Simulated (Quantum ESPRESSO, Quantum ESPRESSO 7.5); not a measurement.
## 2H-MoS2, 1 layer: cutoff convergence

Wanted: the cheapest sound input for 2H-MoS2, 1 layer, from a series that sets result against time.

Main program and level: Quantum ESPRESSO 7.5; plane-wave DFT, PBE, SG15 norm-conserving pseudopotentials.

## (1) The structure

The cell holds 3 atoms: 2 S and 1 Mo. Cell: a = 3.180 Å, b = 3.180 Å, c = 20.263 Å, α = 90.0°, β = 90.0°, γ = 120.0°. It derives from MoS2. Vacuum lies along c.

## (2) Self-consistent run: ecutwfc 90 Ry, ecutrho 360 Ry

The first run is the reference of the series.

c0.in

```
&control
  prefix = 'c0'
  outdir = './out'
  pseudo_dir = './pseudo'
  calculation = 'scf'
  tprnfor = .true.
/
&system
  ibrav = 0
  nat = 3
  ntyp = 2
  ecutwfc = 90
  ecutrho = 360
  occupations = 'smearing'
  smearing = 'fd'
  degauss = 0.004
  assume_isolated = 'esm'
  esm_bc = 'bc1'
/
&electrons
  conv_thr = 1e-07
  mixing_beta = 0.4
  electron_maxstep = 120
  mixing_mode = 'local-TF'
/
ATOMIC_SPECIES
  S   32.0600  S_ONCV_PBE-1.2.upf
  Mo  95.9500  Mo_ONCV_PBE-1.2.upf
CELL_PARAMETERS angstrom
  3.18000000000000 0.00000000000000 0.00000000000000
  -1.59000000000000 2.75396078403451 0.00000000000000
  0.00000000000000 0.00000000000000 20.26259773799958
ATOMIC_POSITIONS crystal
  S   0.333333333333 0.666666666667 -0.080507884038
  Mo  0.000000000000 0.000000000000 0.000000000000
  S   0.333333333333 0.666666666667 0.080507884038
K_POINTS automatic
  12 12 1 0 0 0
```

Command:

```sh
> OMP_NUM_THREADS=1 mpirun -n 4 pw.x -nk 4 -in c0.in > c0.out
```

Log:

```text
Program PWSCF v.7.5 starts
[citation notice left out]

     Parallel version (MPI & OpenMP), running on       4 processor cores
     Number of MPI processes:                 4
     Threads/MPI process:                     1

     MPI processes distributed on     1 nodes
[...]
Current dimensions of program PWSCF are:
     Max number of different atomic species (ntypx) = 10
     Max number of k-points (npk) =  40000
     Max angular momentum in pseudopotentials (lmaxx) =  4
     Message from routine setup:
     using ibrav=0 with symmetry is DISCOURAGED, use correct ibrav instead

     K-points division:     npool     =       4
     Subspace diagonalization in iterative solution of the eigenvalue problem:
     a serial algorithm will be used

     G-vector sticks info
     --------------------
     sticks:   dense  smooth     PW     G-vecs:    dense   smooth      PW
     Sum         889     889    253               137871   137871   21365

     Using Slab Decomposition

     bravais-lattice index     =            0
     lattice parameter (alat)  =       6.0093  a.u.
     unit-cell volume          =    1197.5030 (a.u.)^3
     number of atoms/cell      =            3
     number of atomic types    =            2
     number of electrons       =        26.00
     number of Kohn-Sham states=           17
     kinetic-energy cutoff     =      90.0000  Ry
     charge density cutoff     =     360.0000  Ry
     scf convergence threshold =      1.0E-07
     mixing beta               =       0.4000
     number of iterations used =            8  local-TF  mixing
     Exchange-correlation= PBE
                           (   1   4   3   4   0   0   0)

     Effective Screening Medium Method
     =================================
     Boundary Conditions: Vacuum-Slab-Vacuum
     total charge in unit cell        =   0.0000
     grid points for fit at edges     =        4

     celldm(1)=   6.009329  celldm(2)=   0.000000  celldm(3)=   0.000000
     celldm(4)=   0.000000  celldm(5)=   0.000000  celldm(6)=   0.000000

     crystal axes: (cart. coord. in units of alat)
               a(1) = (   1.000000   0.000000   0.000000 )
               a(2) = (  -0.500000   0.866025   0.000000 )
               a(3) = (   0.000000   0.000000   6.371886 )

     reciprocal axes: (cart. coord. in units 2 pi/alat)
               b(1) = (  1.000000  0.577350 -0.000000 )
               b(2) = (  0.000000  1.154701  0.000000 )
               b(3) = (  0.000000 -0.000000  0.156939 )

     PseudoPot. # 1 for S  read from file:
     ./pseudo/S_ONCV_PBE-1.2.upf
     Pseudo is Norm-conserving, Zval =  6.0
     Generated using ONCVPSP code by D. R. Hamann
     Using radial grid of  602 points,  4 beta functions with:
                l(1) =   0
                l(2) =   0
                l(3) =   1
                l(4) =   1

     PseudoPot. # 2 for Mo read from file:
     ./pseudo/Mo_ONCV_PBE-1.2.upf
     Pseudo is Norm-conserving, Zval = 14.0
     Generated using ONCVPSP code by D. R. Hamann
     Using radial grid of  602 points,  6 beta functions with:
                l(1) =   0
                l(2) =   0
                l(3) =   1
                l(4) =   1
                l(5) =   2
                l(6) =   2

     atomic species   valence    mass     pseudopotential
     S                 6.00    32.06000     S ( 1.00)
     Mo               14.00    95.95000     Mo( 1.00)

     12 Sym. Ops. (no inversion) found

   Cartesian axes

     site n.     atom                  positions (alat units)
         1        S      tau(   1) = (  -0.0000000   0.5773503  -0.5129871  )
         2        Mo     tau(   2) = (   0.0000000   0.0000000   0.0000000  )
         3        S      tau(   3) = (  -0.0000000   0.5773503   0.5129871  )

     number of k points=    19  Fermi-Dirac smearing, width (Ry)=  0.0040
                       cart. coord. in units 2pi/alat
        k(    1) = (   0.0000000   0.0000000   0.0000000), wk =   0.0138889
        k(    2) = (   0.0000000   0.0962250   0.0000000), wk =   0.0833333
        k(    3) = (   0.0000000   0.1924501   0.0000000), wk =   0.0833333
        k(    4) = (   0.0000000   0.2886751   0.0000000), wk =   0.0833333
        k(    5) = (   0.0000000   0.3849002   0.0000000), wk =   0.0833333
        k(    6) = (   0.0000000   0.4811252   0.0000000), wk =   0.0833333
        k(    7) = (   0.0000000  -0.5773503   0.0000000), wk =   0.0416667
        k(    8) = (   0.0833333   0.1443376   0.0000000), wk =   0.0833333
        k(    9) = (   0.0833333   0.2405626   0.0000000), wk =   0.1666667
        k(   10) = (   0.0833333   0.3367877   0.0000000), wk =   0.1666667
[...]
k(   19) = (   0.3333333   0.5773503   0.0000000), wk =   0.0277778

     Dense  grid:   137871 G-vectors     FFT dimensions: (  40,  40, 240)

     Estimated max dynamical RAM per process >     186.51 MB

     Estimated total dynamical RAM >     645.05 MB

     Initial potential from superposition of free atoms

     starting charge      25.8886, renormalised to      26.0000

     negative rho (up, down):  2.398E-04 0.000E+00
     Starting wfcs are random

     total cpu time spent up to now is        1.0 secs

     per-process dynamical memory:   108.8 Mb

     Self-consistent Calculation

     iteration #  1     ecut=    90.00 Ry     beta= 0.40
     Davidson diagonalization with overlap
     c_bands:  3 eigenvalues not converged
     c_bands:  2 eigenvalues not converged
     c_bands:  1 eigenvalues not converged
     c_bands:  2 eigenvalues not converged
     c_bands:  4 eigenvalues not converged
     ethr =  1.00E-02,  avg # of iterations = 42.3

     Threshold (ethr) on eigenvalues was too large:
     Diagonalizing with lowered threshold

     Davidson diagonalization with overlap
     c_bands:  1 eigenvalues not converged
     c_bands:  1 eigenvalues not converged
     c_bands:  2 eigenvalues not converged
     c_bands:  1 eigenvalues not converged
     c_bands:  1 eigenvalues not converged
     ethr =  9.36E-04,  avg # of iterations = 16.7

     negative rho (up, down):  3.690E-06 0.000E+00

     total cpu time spent up to now is       36.2 secs

     total energy              =    -178.21406836 Ry
     estimated scf accuracy    <       0.09541623 Ry

     iteration #  2     ecut=    90.00 Ry     beta= 0.40
[...]
c_bands:  1 eigenvalues not converged
[...]
negative rho (up, down):  3.149E-08 0.000E+00

[...]
total energy              =    -178.22881028 Ry
     estimated scf accuracy    <       0.04757200 Ry

     iteration #  3     ecut=    90.00 Ry     beta= 0.40
[...]
total energy              =    -178.23185957 Ry
     estimated scf accuracy    <       0.02355094 Ry

     iteration #  4     ecut=    90.00 Ry     beta= 0.40
[...]
total energy              =    -178.24534993 Ry
     estimated scf accuracy    <       0.00229935 Ry

     iteration #  5     ecut=    90.00 Ry     beta= 0.40
[...]
c_bands:  2 eigenvalues not converged
[...]
total energy              =    -178.24873286 Ry
     estimated scf accuracy    <       0.00158382 Ry

     iteration #  6     ecut=    90.00 Ry     beta= 0.40
[...]
total energy              =    -178.24915216 Ry
     estimated scf accuracy    <       0.00096599 Ry

     iteration #  7     ecut=    90.00 Ry     beta= 0.40
[...]
total energy              =    -178.24966141 Ry
     estimated scf accuracy    <       0.00235541 Ry

     iteration #  8     ecut=    90.00 Ry     beta= 0.40
[...]
total energy              =    -178.24860670 Ry
     estimated scf accuracy    <       0.00185285 Ry

     iteration #  9     ecut=    90.00 Ry     beta= 0.40
[...]
total energy              =    -178.24974509 Ry
     estimated scf accuracy    <       0.00022618 Ry

     iteration # 10     ecut=    90.00 Ry     beta= 0.40
[...]
c_bands:  1 eigenvalues not converged
[...]
negative rho (up, down):  2.414E-04 0.000E+00

[...]
total energy              =    -178.24784680 Ry
     estimated scf accuracy    <       0.00491520 Ry

     iteration # 11     ecut=    90.00 Ry     beta= 0.40
[...]
negative rho (up, down):  4.473E-04 0.000E+00

[...]
total energy              =    -178.24909290 Ry
     estimated scf accuracy    <       0.00016577 Ry

     iteration # 12     ecut=    90.00 Ry     beta= 0.40
[...]
negative rho (up, down):  5.745E-04 0.000E+00

[...]
total energy              =    -178.24898159 Ry
     estimated scf accuracy    <       0.00019342 Ry

     iteration # 13     ecut=    90.00 Ry     beta= 0.40
[...]
negative rho (up, down):  2.756E-04 0.000E+00

[...]
total energy              =    -178.24888046 Ry
     estimated scf accuracy    <       0.00003830 Ry

     iteration # 14     ecut=    90.00 Ry     beta= 0.40
[...]
negative rho (up, down):  1.435E-04 0.000E+00

[...]
total energy              =    -178.24887058 Ry
     estimated scf accuracy    <       0.00001062 Ry

     iteration # 15     ecut=    90.00 Ry     beta= 0.40
[...]
negative rho (up, down):  9.589E-05 0.000E+00

[...]
total energy              =    -178.24886532 Ry
     estimated scf accuracy    <       0.00001428 Ry

     iteration # 16     ecut=    90.00 Ry     beta= 0.40
[...]
negative rho (up, down):  2.444E-05 0.000E+00

[...]
total energy              =    -178.24882904 Ry
     estimated scf accuracy    <       0.00000648 Ry

     iteration # 17     ecut=    90.00 Ry     beta= 0.40
[...]
negative rho (up, down):  6.508E-06 0.000E+00

[...]
total energy              =    -178.24883750 Ry
     estimated scf accuracy    <       0.00000939 Ry

     iteration # 18     ecut=    90.00 Ry     beta= 0.40
[...]
negative rho (up, down):  1.988E-06 0.000E+00

[...]
total energy              =    -178.24883847 Ry
     estimated scf accuracy    <       0.00000291 Ry

     iteration # 19     ecut=    90.00 Ry     beta= 0.40
[...]
End of self-consistent calculation

          k = 0.0000 0.0000 0.0000 ( 17185 PWs)   bands (ev):

   -66.7986 -40.9224 -40.7031 -40.7031 -19.7800 -18.6891 -11.3263  -8.1302
    -8.1302  -7.8306  -7.0987  -7.0987  -6.1284  -3.1548  -3.1542  -3.0722
    -3.0718

          k = 0.0000 0.0962 0.0000 ( 17171 PWs)   bands (ev):

   -66.7961 -40.9177 -40.7277 -40.7088 -19.6796 -18.6407 -11.2040  -8.3714
    -8.1355  -8.0263  -7.2618  -6.9708  -6.1582  -3.3579  -3.2977  -3.1754
    -2.9948

          k = 0.0000 0.1925 0.0000 ( 17224 PWs)   bands (ev):

   -66.7895 -40.9049 -40.7943 -40.7241 -19.3933 -18.5029 -10.8881  -8.9441
    -8.6980  -7.7394  -7.6455  -7.0136  -6.3251  -3.8125  -3.4174  -3.3764
    -2.6391

          k = 0.0000 0.2887 0.0000 ( 17270 PWs)   bands (ev):

   -66.7803 -40.8874 -40.8842 -40.7451 -18.9668 -18.2990 -10.6155  -9.5046
    -9.3338  -8.0754  -7.3473  -7.3309  -6.6710  -3.9409  -3.6391  -3.0953
    -2.2843

          k = 0.0000 0.3849 0.0000 ( 17248 PWs)   bands (ev):

   -66.7712 -40.9729 -40.8698 -40.7659 -18.4840 -18.0728 -10.8563  -9.9617
    -9.6652  -8.4372  -7.6544  -6.9753  -6.8609  -3.7294  -3.7206  -2.6520
    -2.0369

          k = 0.0000 0.4811 0.0000 ( 17266 PWs)   bands (ev):

   -66.7644 -41.0370 -40.8569 -40.7811 -18.0778 -17.8890 -11.2997 -10.4379
    -9.7347  -8.6722  -7.8478  -6.7382  -6.6856  -3.6546  -3.3837  -2.3129
    -1.9071

[...]
the Fermi energy is    -5.0390 ev

!    total energy              =    -178.24883777 Ry
     estimated scf accuracy    <       0.00000003 Ry
     smearing contrib. (-TS)   =      -0.00000000 Ry
     internal energy E=F+TS    =    -178.24883777 Ry

     The total energy is F=E-TS. E is the sum of the following terms:
     one-electron contribution =     680.66839243 Ry
     hartree contribution      =    -345.36543796 Ry
     xc contribution           =     -24.59857170 Ry
     ewald contribution        =    -488.95322054 Ry

     convergence has been achieved in  19 iterations

     Forces acting on atoms (cartesian axes, Ry/au):

     atom    1 type  1   force =    -0.00000000    0.00000000    0.04274513
     atom    2 type  2   force =     0.00000000    0.00000000    0.00000000
     atom    3 type  1   force =    -0.00000000    0.00000000   -0.04274513

     Total force =     0.060451     Total SCF correction =     0.000171

[...]
=------------------------------------------------------------------------------=
   JOB DONE.
=------------------------------------------------------------------------------=
[...]
```

The job ended after 1.8 min (4 MPI ranks of Arm Neoverse V2, shared host; peak memory 0.66 GiB).

Read from the output:

```
free energy                                                    : -2425.1990 eV
Fermi energy                                                   : -5.039 eV
valence top, on the run's zero                                 : -5.847 eV
conduction bottom, on the run's zero                           : -4.163 eV
gap by band count                                              : 1.684 eV
vacuum line at the lower end of the cell, over the valence top : 5.847 eV
vacuum line at the upper end of the cell, over the valence top : 5.847 eV
```

Electrostatic potential energy of an electron; zero at the highest filled level of the SCF mesh. Table of potential energy, planar mean by z:

```
z (Å)  potential energy, planar mean (eV)
-10.0                                5.85
 -9.5                                5.85
 -9.0                                5.85
 -8.5                                5.85
 -8.0                                5.85
 -7.5                                5.85
 -7.0                                5.85
 -6.5                                5.85
 -6.0                                5.85
 -5.5                                5.85
 -5.0                                5.85
 -4.5                                5.84
 -4.0                                5.82
 -3.5                                5.71
 -3.0                                5.18
 -2.5                                2.58
 -2.0                               -8.76
 -1.5                               -20.4
 -1.0                               -4.94
 -0.5                               -12.2
  0.0                               -26.0
  0.5                               -12.2
  1.0                               -4.94
  1.5                               -20.4
  2.0                               -8.76
  2.5                                2.58
  3.0                                5.18
  3.5                                5.71
  4.0                                5.82
  4.5                                5.84
  5.0                                5.85
  5.5                                5.85
  6.0                                5.85
  6.5                                5.85
  7.0                                5.85
  7.5                                5.85
  8.0                                5.85
  8.5                                5.85
  9.0                                5.85
  9.5                                5.85
 10.0                                5.85
```

The program's own clock; routines nest. Time by routine:

```
     routine  wall time (s)  calls
       PWSCF          107.7      1
   electrons          106.3      1
     c_bands          82.44     20
     cegterg          72.14    105
       h_psi          59.77   1002
    vloc_psi          54.01   1002
        fftw          51.95  20888
     mix_rho          15.57     20
        ffts           9.32   1802
    sum_band           5.66     20
  add_vuspsi           2.83   1002
      calbec           2.77   1022
h_psi:calbec           2.69   1002
    v_of_rho           2.37     20
```

The vacuum levels are read from the outermost 0.7 Å of the cell on either side.

The run needed 19 iterations to bring the estimated error under 1e-07 Ry; the largest force on any atom, held or free, is 1.10 eV/Å.

Inside the slab this potential holds the local part of the pseudopotentials, which can be repulsive at the nuclei; only its value in the vacuum has a meaning of its own.

## (3) SCF with pw.x: ecutwfc 75 Ry, ecutrho 300 Ry

c1.in is the input of step 2 with these lines changed:

```diff
@@ -1,3 +1,3 @@
 &control
-  prefix = 'c0'
+  prefix = 'c1'
   outdir = './out'
@@ -11,4 +11,4 @@
   ntyp = 2
-  ecutwfc = 90
-  ecutrho = 360
+  ecutwfc = 75
+  ecutrho = 300
   occupations = 'smearing'
```

Command:

```sh
> OMP_NUM_THREADS=1 mpirun -n 4 pw.x -nk 4 -in c1.in > c1.out
```

Log:

```text
[banner, memory and clock lines left out]
Program PWSCF v.7.5 starts
[...]
Message from routine setup:
[...]
number of electrons       =        26.00
     number of Kohn-Sham states=           17
     kinetic-energy cutoff     =      75.0000  Ry
     charge density cutoff     =     300.0000  Ry
[...]
number of k points=    19  Fermi-Dirac smearing, width (Ry)=  0.0040
[...]
Dense  grid:   105235 G-vectors     FFT dimensions: (  36,  36, 216)
[...]
negative rho (up, down):  3.024E-04 0.000E+00
     Starting wfcs are random
[...]
negative rho (up, down):  2.894E-06 0.000E+00
[...]
estimated scf accuracy    <       0.09218378 Ry
[...]
negative rho (up, down):  1.746E-08 0.000E+00
[...]
estimated scf accuracy    <       0.04684546 Ry
[...]
estimated scf accuracy    <       0.02247160 Ry
[...]
estimated scf accuracy    <       0.00288677 Ry
[...]
estimated scf accuracy    <       0.00204072 Ry
[...]
estimated scf accuracy    <       0.00099863 Ry
[...]
estimated scf accuracy    <       0.00306501 Ry
[...]
estimated scf accuracy    <       0.00134869 Ry
[...]
estimated scf accuracy    <       0.00035042 Ry
[...]
negative rho (up, down):  9.430E-04 0.000E+00
[...]
estimated scf accuracy    <       0.00029265 Ry
[...]
negative rho (up, down):  7.564E-04 0.000E+00
[...]
estimated scf accuracy    <       0.00018989 Ry
[...]
negative rho (up, down):  2.489E-04 0.000E+00
[...]
estimated scf accuracy    <       0.00002181 Ry
[...]
negative rho (up, down):  1.720E-04 0.000E+00
[...]
estimated scf accuracy    <       0.00006544 Ry
[...]
negative rho (up, down):  5.301E-05 0.000E+00
[...]
estimated scf accuracy    <       0.00005938 Ry
[...]
negative rho (up, down):  2.973E-05 0.000E+00
[...]
estimated scf accuracy    <       0.00003000 Ry
[...]
negative rho (up, down):  2.482E-05 0.000E+00
[...]
estimated scf accuracy    <       0.00000054 Ry
[...]
negative rho (up, down):  4.025E-05 0.000E+00
[...]
estimated scf accuracy    <       0.00000638 Ry
[...]
negative rho (up, down):  3.497E-05 0.000E+00
[...]
estimated scf accuracy    <       0.00001432 Ry
[...]
negative rho (up, down):  4.117E-05 0.000E+00
[...]
estimated scf accuracy    <       0.00001350 Ry
[...]
negative rho (up, down):  3.582E-05 0.000E+00
[...]
estimated scf accuracy    <       0.00001458 Ry
[...]
negative rho (up, down):  2.354E-05 0.000E+00
[...]
estimated scf accuracy    <       0.00001278 Ry
[...]
negative rho (up, down):  2.912E-07 0.000E+00
[...]
estimated scf accuracy    <       0.00001016 Ry
[...]
estimated scf accuracy    <       0.00000291 Ry
[...]
estimated scf accuracy    <       0.00000077 Ry
[...]
the Fermi energy is    -5.0390 ev
!    total energy              =    -178.24875007 Ry
     estimated scf accuracy    <       0.00000005 Ry
     smearing contrib. (-TS)   =      -0.00000000 Ry
     internal energy E=F+TS    =    -178.24875007 Ry
[...]
one-electron contribution =     680.65441088 Ry
     hartree contribution      =    -345.35134831 Ry
     xc contribution           =     -24.59859210 Ry
     ewald contribution        =    -488.95322054 Ry
     convergence has been achieved in  25 iterations
[...]
Total force =     0.061685     Total SCF correction =     0.000711
[...]
```

Elapsed: 95 s, on 4 MPI ranks; peak memory 0.54 GiB; 6.3 min of CPU time.

This step gave:

```
free energy : -2425.1978 eV
```

The program's own clock; routines nest. Time by routine:

```
     routine  wall time (s)  calls
       PWSCF          94.22      1
   electrons          93.19      1
     c_bands           68.2     26
     cegterg          63.14    135
       h_psi          52.48   1090
    vloc_psi           47.5   1090
        fftw          46.61  24044
     mix_rho          16.81     26
        ffts          10.02   2600
    sum_band           5.64     26
  add_vuspsi           2.44   1090
      calbec            2.4   1110
h_psi:calbec           2.34   1090
    v_of_rho           2.24     26
```

Counted from each run's own zero (the valence top), the vacuum level differs from the first run's by +0 meV.

(Continued in part 2 of 3.)

[Logs are printed without paths, hosts, clocks, repeated set-up lines and the standing remarks that a program may print on its own settings, such as how far it seeks lower states.]

[Hosts, paths, dates, database ids (printed as entryN), source tags and the programs' standing remarks are cut or masked in the printed files.]

[Maps of the electrostatic potential energy from the unnamed code leave out the sawtooth potential of an applied field or a dipole correction, so their vacuum need not be flat; planar profiles and work functions include it.]
